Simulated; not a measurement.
Level of theory: DFT PBE, scalar-relativistic, plane waves, PAW. Several structures of Mg3ZnTe4 were relaxed, and the powder pattern of one of them was computed from 10° to 70° in 2θ (λ = 1.5406 Å; lines under 1 % are left out).

Cu Kα1 powder pattern (kinematic, no thermal factors).
2θ (°) (relative intensity): 11.86 (3), 17.83 (1), 22.61 (59), 23.39 (3), 23.85 (42), 25.60 (100), 33.10 (27), 39.70 (52), 43.03 (55), 46.16 (9), 46.84 (41), 47.84 (18), 48.58 (1), 48.82 (3), 52.61 (7), 54.44 (3), 59.97 (20), 62.48 (7), 63.85 (15), 64.67 (7), 67.08 (13), 67.87 (7), 69.45 (2)

Problem. Which structure gives it?
A. Space group P-4m2 (No. 115), tetragonal, a = 4.533 Å, c = 12.924 Å. Mg on a site of symmetry 2mm has 4 Te at 2.81 Å; Zn is surrounded by 4 Te at 2.71 Å; Te on its first site has 4 Mg at 2.81 Å; 2 more sites not described.
B. Space group P3m1 (No. 156), trigonal, a = 4.538 Å, c = 14.911 Å. Mg on its first site has 4 Te at 2.80–2.83 Å; around Zn lie 4 Te at 2.69–2.75 Å; around Te on its first site lie 3 Zn at 2.75 Å and 1 Mg at 2.83 Å; 5 more sites not described.
C. Space group Pm-3m (No. 221), cubic, a = 5.933 Å. Mg has 6 Te at 2.97 Å; around Zn lie 6 Te at 2.97 Å; Te on a site of symmetry m-3m has 6 Mg at 2.97 Å; 1 more site not described.

Solution. B. Its strongest line, at 2θ = 25.60°, has d = λ/(2 sin θ) = 3.476 Å and is the (1 0 2) reflection of the conventional P3m1 cell with a = 4.538 Å, c = 14.911 Å. The others have their strongest lines at 24.0° (A); 30.1° (C).

The cells needn't be stable.
